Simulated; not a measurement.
Computed with DFT PBE, scalar-relativistic, plane waves, PAW. Settings: cutoff 420 eV, Γ-centred meshes spaced at most about 0.3 Å⁻¹, and about 0.25 Å⁻¹ or finer for metals (2π included), Gaussian smearing. No spin polarisation.

Temperature and zero-point effects are left out.

Problem. Order these relaxed structures of MoW3 by energy, lowest first, with the energy over the lowest of them.
A. Space group P4/mmm (No. 123), tetragonal, a = 3.178 Å, c = 6.357 Å. Mo is surrounded by 8 W at 2.75 Å, 4 Mo at 3.18 Å and 2 W at 3.18 Å; W on a site of symmetry 4mm is surrounded by 4 Mo at 2.75 Å, 4 W at 2.76 Å and 6 W at 3.17–3.19 Å; W on a site of symmetry 4/mmm has 8 W at 2.76 Å, 4 W at 3.18 Å and 2 Mo at 3.18 Å.
B. Space group Pm-3n (No. 223), cubic, a = 5.070 Å. Around Mo lie 12 W at 2.83 Å; W has 2 W at 2.54 Å, 4 Mo at 2.83 Å and 8 W at 3.10 Å.

Solution. A (0 meV/atom), B (106 meV/atom). Forms: A P4/mmm; B A15 type, Pm-3n. Counting all near atoms (those within 1.25 times the shortest distance at each site; a plus sign parts nearer from farther groups): A has Mo 8+6, W 8+6; B has Mo 12, W 2+12. Both come from invented guesses. Shaken at random and relaxed again, A came back.

Spin–orbit coupling, which can matter for W, is left out. Cells without such a test can be saddle points. Some structure types and database cells were kept out of the candidates from the start, so a known form may be missing.
